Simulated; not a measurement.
LaVO3 in the perovskite structure

Computed with an electronic-structure code (plane waves, PAW): PBEsol+U, U_eff = 4.0 eV (Dudarev form) on V d, fully localised double counting, collinear spin, scalar-relativistic, 420 eV, PAW set soft_2 (made for PBE), 5×5×5 mesh, Gaussian smearing of 0.05 eV.

```
CELL_PARAMETERS angstrom
3.91000 0.00000 0.00000
0.00000 3.91000 0.00000
0.00000 0.00000 3.91000
ATOMIC_POSITIONS crystal
La 0.00000 0.00000 0.00000
V 0.50000 0.50000 0.50000
O 0.00000 0.50000 0.50000
O 0.50000 0.50000 0.00000
O 0.50000 0.00000 0.50000
```

The cell is an idealised prototype at the compound's measured volume; the real structure may be a distorted variant.

Cell and atoms stay fixed. Atoms count from 1 in the text and from 0 in parts of the program's output.

Two runs on this cell converged from different starts. The ends of their outputs, energies left out (λ are the eigenvalues of a shell's occupation matrix):

Run A:

```
Magnetization: 2.0000 μB (22.0000 up, 20.0000 down)
Absolute magnetization: 2.2074 μB (∫|ρ↑−ρ↓|, with the PAW one-centre terms)
Per-site moments (μB) at R_I (Å): [(0.04825, 1.14048), (1.49035, 0.80644), (-0.03139, 0.80644), (-0.03139, 0.80644), (-0.03139, 0.80644)]
Entropy (-TS):   -0.005923 eV (-1.185 meV/atom)
Fermi energy:    14.102789 eV
--- Forces (eV/Å), atoms counted from 1 ---
  atom   1  La     0.00000000     0.00000000     0.00000000
  atom   2  V      0.00000000     0.00000000     0.00000000
  atom   3  O      0.00000000     0.00000000     0.00000000
  atom   4  O      0.00000000     0.00000000     0.00000000
  atom   5  O      0.00000000     0.00000000     0.00000000
--- Stress (GPa, compression-positive) ---
       -3.007681       0.000000       0.000000
        0.000000      -3.007681       0.000000
        0.000000       0.000000      -3.007681
  P = ⅓ Tr σ = -3.0077 GPa (-30.077 kbar)
--- Löwdin populations: 5 sites ---
  site symbol       q [e]    m [muB]
     0     La     10.0676     0.1019
     1      V     11.7533     2.0200
     2      O      6.6794    -0.0456
     3      O      6.6794    -0.0456
     4      O      6.6794    -0.0456
--- Occupation matrices: 1 shell (run DFT+U table (all-electron-ortho-atomic); ε = 9.78e-4) ---
  V1 d_3D up     Tr n = 2.6998  λ = 0.252 0.252 0.732 0.732 0.732
  V1 d_3D dn     Tr n = 0.6892  λ = 0.085 0.085 0.085 0.217 0.217
```

Run B:

```
Magnetization: 2.0000 μB (22.0000 up, 20.0000 down)
Absolute magnetization: 2.0776 μB (∫|ρ↑−ρ↓|, with the PAW one-centre terms)
Per-site moments (μB) at R_I (Å): [(0.03282, 1.14048), (1.45941, 0.80644), (0.00577, 0.80644), (0.00577, 0.80644), (0.00577, 0.80644)]
Entropy (-TS):    0.000000 eV ( 0.000 meV/atom)
Fermi energy:    14.139819 eV
--- Forces (eV/Å), atoms counted from 1 ---
  atom   1  La     0.00000000     0.00000000     0.00000000
  atom   2  V      0.00000000     0.00000000     0.00000000
  atom   3  O      0.00000000     0.00000000     0.00000000
  atom   4  O      0.00000000     0.00000000     0.00000000
  atom   5  O      0.00000000     0.00000000     0.00000000
--- Stress (GPa, compression-positive) ---
       -0.312201       1.407843      -1.407843
        1.407843      -0.312201      -1.407843
       -1.407843      -1.407843      -0.312201
  P = ⅓ Tr σ = -0.3122 GPa (-3.122 kbar)
--- Löwdin populations: 5 sites ---
  site symbol       q [e]    m [muB]
     0     La     10.0739     0.0796
     1      V     11.6728     1.8874
     2      O      6.7021     0.0060
     3      O      6.7021     0.0060
     4      O      6.7021     0.0060
--- Occupation matrices: 1 shell (run DFT+U table (all-electron-ortho-atomic); ε = 6.92e-4) ---
  V1 d_3D up     Tr n = 2.5930  λ = 0.138 0.254 0.254 0.974 0.974
  V1 d_3D dn     Tr n = 0.7134  λ = 0.084 0.084 0.101 0.222 0.222
```

Task: Which run lies higher in energy, by how much, and why?

Result: Run A, by 73.1 meV/atom. Run A has no gap on the mesh (a metal), yet a whole-number cell moment of 2 μB, as a half-metal would have; run B has 2 d electrons in filled orbitals, 2 of them unpaired, the high-spin filling, a gap of 0.33 eV and a whole-number cell moment of 2 μB, as a collinear insulator must have. Run A kept 48 symmetry operations, run B 12. Run A spreads its shell electrons over partly filled bands where run B fills whole orbitals. With J = 0 the Hubbard energy is (U/2) Σ λ(1 − λ), a penalty on fractional natural occupations. The sums Σ λ(1 − λ) over the cell's shells are 1.14 for run B and 1.54 for run A, which at U/2 = 2.00 eV give 2.28 and 3.08 eV per cell. Of the difference of 0.37 eV per cell, the Hubbard term gives 0.80 eV and all other terms -0.43 eV, so the Hubbard term alone decides the order: the other terms favour run A. The other terms are taken on each state's own density, so they aren't the result of a run without U.

With one V ion in the cell, V moments can't oppose each other.

Run A started from: ferromagnetic start, free, symmetry kept, no search, moments V2 2.00 μB. Run B started from: ferromagnetic start, free, default search, moments V2 2.00 μB. At this level the cell was started in 11 ways. Run B holds the lowest state found for this cell, which doesn't make it the ground state. For metallic states the mesh is coarse, so energy differences carry some meV/atom. Spin–orbit coupling is left out. U wasn't fitted or computed for this material, so the results show what this U gives and needn't match the real solid. A gap on the mesh alone may shrink between mesh points.

Cost: 11 timed runs behind this (inputs of 5 atoms) took 1.2 to 15 s of wall time each (median 2.8 s), on 4 threads of Arm Neoverse V2. Launch command: `dft run input.yaml --threads 4 --pin off --max-ram 6144MiB --backend cpu --events-out ev --progress --plain --runs-dir out`. The hosts were shared, and the program was a development build.
